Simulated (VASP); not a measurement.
Runs of VASP 6.6.1 on GaF. Symmetry: P4/mmm, No. 123, tetragonal system. The conventional cell has a = 2.888 Å, b = 2.888 Å, c = 3.916 Å, α = 90.00°, β = 90.00°, γ = 90.00°. Around Ga (site symmetry 4/mmm) lie 8 F at 2.83 Å and 4 Ga at 2.89 Å. F (site symmetry 4/mmm) is surrounded by 8 Ga at 2.83 Å and 4 F at 2.89 Å. The cell was built by a generator and needn't be a form met in nature.

```tsv
level	gap on the mesh (eV)	pressure (GPa)	relaxed volume (Å³/atom)
RPBE+D4	1.73	0.0	17.32
RPBE+D3(BJ)	(c)	0.0	(a)
RPBE	1.60	0.0	(b)
RPBE+D3	2.04	0.0	19.05
```

Alike in all rows: task relaxation of cell and atoms; potentials or basis VASP PAW PBE potentials, release 64 (Ga_d, F); no spin polarisation; cell relaxed; k mesh 9 × 9 × 7; cutoff (eV) 600; smearing fermi-dirac 0.05 eV.

Fill in the values left out.

(a) 13.87; (b) 16.89; (c) 0.77.

Caveats: the PAW data sets were made with another functional, which shifts forces and pressure a little; an odd mesh through Γ misses points on the zone boundary, where band edges often lie; the volume moved by over 15 % at a fixed basis, so the end points are rough (some runs).

A k mesh can miss the band edges, and the runs leave out spin-orbit coupling on Ga.

Wall times with 2 atoms in the input: RPBE cell relaxation, 72 s; RPBE+D3(BJ) cell relaxation, 86 s; RPBE+D3 cell relaxation, 1.8 min; RPBE+D4 cell relaxation, 1.9 min. They ran on one MPI rank of Intel Xeon 6975P-C (Granite Rapids). Launch command: `mpirun -np 1 vasp_std > vasp.out`. The times give a sense of scale, and aren't a controlled comparison. The hosts were shared, so the times are rough.
